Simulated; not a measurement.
C started at a second open point in zincblende ZnSe, 65 atoms, charge 0

All numbers come from an electronic-structure code (PAW, plane waves, no spin–orbit coupling) at the single k point (¼, ¼, ¼) without its symmetry partners. The atoms were relaxed with PBEsol in a fixed cell; other functionals are single points on those atoms unless said otherwise. The valence top and gap of the host come from its small cell on a dense mesh, with the band extrema sought between the mesh points, lined up by the mean potential, PBEsol gap 1.24 eV, HSE06 gap 2.50 eV, r²SCAN gap 1.94 eV.

Cell: a = 11.267 Å, b = 11.267 Å, c = 11.267 Å, α = 90.00°, β = 90.00°, γ = 90.00°.

Nearest atoms after relaxation, from the placed atom (for vacancies from the middle of the vacant sites): Se at 1.83 Å, Zn at 1.95 Å, Zn at 1.95 Å, Zn at 3.36 Å, Zn at 3.36 Å, Se at 3.55 Å, Se at 3.55 Å, Se at 3.56 Å.

Chemical potentials μ are those of reference phases of the elements at zero temperature by the same functional (the usual solids, diamond for C, grey Sn, and the molecules H2, N2, O2, F2, Cl2, Br2 and S8).

| functional | E(defect) − E(host) − Σ nμ + q·E_VBM (eV) | monopole (eV) | alignment (eV) | formation energy at E_F = VBM (eV) | moment (μB) | wall time, shared host |
| --- | --- | --- | --- | --- | --- | --- |
| PBEsol | 5.39 | 0.00 | 0.00 | 5.39 | 0 (no spin) | 18 s on NVIDIA GB200 (relaxation) |
| HSE06 | 5.99 | 0.00 | 0.00 | 5.99 | 0 (no spin) | 44 s on NVIDIA GB200 |
| r²SCAN | 5.66 | 0.00 | 0.00 | 5.66 | 0 (no spin) | 5.2 s on NVIDIA GB200 |

HSE06 one-electron levels near the gap (the ten most localised at most), from the host's valence top:

| level (eV) | spin | filling | atoms sharing it | element of the atom with most weight |
| --- | --- | --- | --- | --- |
| -0.15 | both | 2.00 | 45.5 | spread |
| -0.13 | both | 2.00 | 47.5 | spread |
| 0.74 | both | 2.00 | 5.5 | Se |
| 2.20 | both | 0.00 | 3.4 | C |

r²SCAN one-electron levels near the gap (the ten most localised at most), from the host's valence top:

| level (eV) | spin | filling | atoms sharing it | element of the atom with most weight |
| --- | --- | --- | --- | --- |
| -0.13 | both | 2.00 | 47.1 | spread |
| -0.12 | both | 2.00 | 49.1 | spread |
| 0.82 | both | 2.00 | 5.7 | Se |
| 1.55 | both | 0.00 | 3.5 | C |

All elements are taken at their own reference at once; growth conditions shift these energies, within the limits that competing phases set.

One k point and a cell of this size can leave errors of several tenths of an eV in such numbers.
